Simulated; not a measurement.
The cell is LuAs (zincblende); cell and atoms were relaxed with r2SCAN. The symmetry is F-43m (No. 216, cubic); a = 6.311 Å in the conventional setting, 31.42 Å³ an atom. Around Lu lie 4 As at 2.73 Å; around As lie 4 Lu at 2.73 Å.

```
Lu As
1.0
     0.00000    3.15538    3.15538
     3.15538    0.00000    3.15538
     3.15538    3.15538    0.00000
Lu As
1 1
Direct
  0.00000 0.00000 0.00000
  0.25000 0.25000 0.25000
```

3 runs of the program on this cell differ in the functional (and in the settings that go with it). Levels are in eV from each run's valence top; v1 is the last filled band, c1 the first empty one.

Run A, mean stress +1.1 GPa (compression positive):
```tsv
point	v2	v1	c1	c2
Γ	-0.62	-0.62	3.41	4.83
X	0.00	0.00	2.37	4.10
U	-0.94	-0.07	2.74	4.63
L	-0.32	-0.32	4.43	5.16
```

Run B, mean stress 0.0 GPa (compression positive):
```tsv
point	v2	v1	c1	c2
Γ	-0.62	-0.62	3.19	4.17
X	0.00	0.00	1.98	3.68
U	-0.86	-0.08	2.30	4.12
L	-0.34	-0.34	3.96	4.54
```

Run C, mean stress -3.0 GPa (compression positive):
```tsv
point	v2	v1	c1	c2
Γ	-0.66	-0.66	2.38	3.57
X	0.00	0.00	1.54	3.00
U	-0.91	-0.10	1.84	3.55
L	-0.39	-0.39	3.33	3.93
```

Q: Match the runs to LDA, r2SCAN, HSE06.

A: A is HSE06, B is r2SCAN, C is LDA. In order of the gap: LDA 1.54, r2SCAN 1.98, HSE06 2.37 eV. The stress vanishes for r2SCAN, which relaxed the cell.

Simulation only: spin-unpolarised, and no claim that this is the phase found in nature.

The runs are scalar-relativistic, without spin-orbit coupling.

The program warns that its thresholds are loose for a hybrid's stress.

The meshes of the hybrids are coarse, so their gaps aren't converged to the digits shown.

Time and hardware: 6 timed runs behind this (inputs of 2 atoms) needed 5.8 s to 4 min of wall time each (median 21 s), on 2 threads of Arm Neoverse N1. Of these: LDA single point, 5.8 s; r2SCAN single point, 20 s; r2SCAN relaxation, 27 s; HSE06 single point, 4 min. Launch command: `dft run input.yaml --threads 2 --pin off --max-ram 2211MiB --backend cpu --events-out ev --progress --plain --runs-dir out`. Each time covers all that its run computed. The hosts were shared, so the times are rough. The program was a development build.
